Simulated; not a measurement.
All numbers below come from DFT PBE, scalar-relativistic, plane waves, PAW. All cells share a 420 eV cutoff and Γ-centred k meshes spaced at most about 0.3 Å⁻¹ (about 0.25 or finer for metals, 2π included). No spin polarisation.

Each guess is relaxed in cell and atoms at zero pressure, on a coarse mesh first where it starts far from rest and then on a converged one. The steps can't lower the symmetry of the start, but it can rise. Energies are static (0 K, no zero-point motion).

Two unrelaxed guesses for CuSn3:

A.

```
CELL_PARAMETERS angstrom
3.24884 0.00000 0.00000
0.00000 3.24884 0.00000
0.00000 0.00000 9.18910
ATOMIC_POSITIONS crystal
Cu 0.50000 0.50000 0.00000
Sn 0.00000 0.00000 0.75000
Sn 0.00000 0.00000 0.25000
Sn 0.50000 0.50000 0.50000
```

B.

```
CELL_PARAMETERS angstrom
4.09328 0.00000 0.00000
0.00000 4.09328 0.00000
0.00000 0.00000 5.78877
ATOMIC_POSITIONS crystal
Cu 0.50000 0.50000 0.50000
Sn 0.00000 0.00000 0.00000
Sn 0.50000 0.00000 0.25000
Sn 0.00000 0.50000 0.75000
```

Question: Where do they end, and which end is lower?

Answer: A ends lower, by 119 meV/atom. A: P4/mmm at 24.2 Å³/atom → P4/mmm at 23.4 Å³/atom; B: P-4m2 at 24.2 Å³/atom → P-4m2 at 29.9 Å³/atom. Counting all near atoms (those within 1.25 times the shortest distance at each site; a plus sign parts nearer from farther groups; a slash parts the counts of unlike sites), the end of A has Cu 8+4, Sn 12/4+9 and the end of B has Cu 4, Sn 2+2/4. End of A. Conventional cell: a = 3.307 Å, c = 8.567 Å. Cu has 8 Sn at 2.91 Å and 4 Cu at 3.31 Å; Sn on a site of symmetry 4mm is surrounded by 4 Cu at 2.91 Å and 9 Sn at 3.31–3.47 Å; around Sn on a site of symmetry 4/mmm lie 12 Sn at 3.31–3.47 Å. End of B. Conventional cell: a = 4.780 Å, c = 5.242 Å. Cu is surrounded by 4 Sn at 2.54 Å; Sn on a site of symmetry -4m2 has 4 Sn at 2.96 Å; Sn on a site of symmetry 2mm is surrounded by 2 Cu at 2.54 Å and 2 Sn at 2.96 Å.

Ends held by symmetry can be saddle points. Even the lowest of the cells shown lies +0.11 eV/atom against the elements. Some candidate types were left out of the draw beforehand, so a known form may be missing.
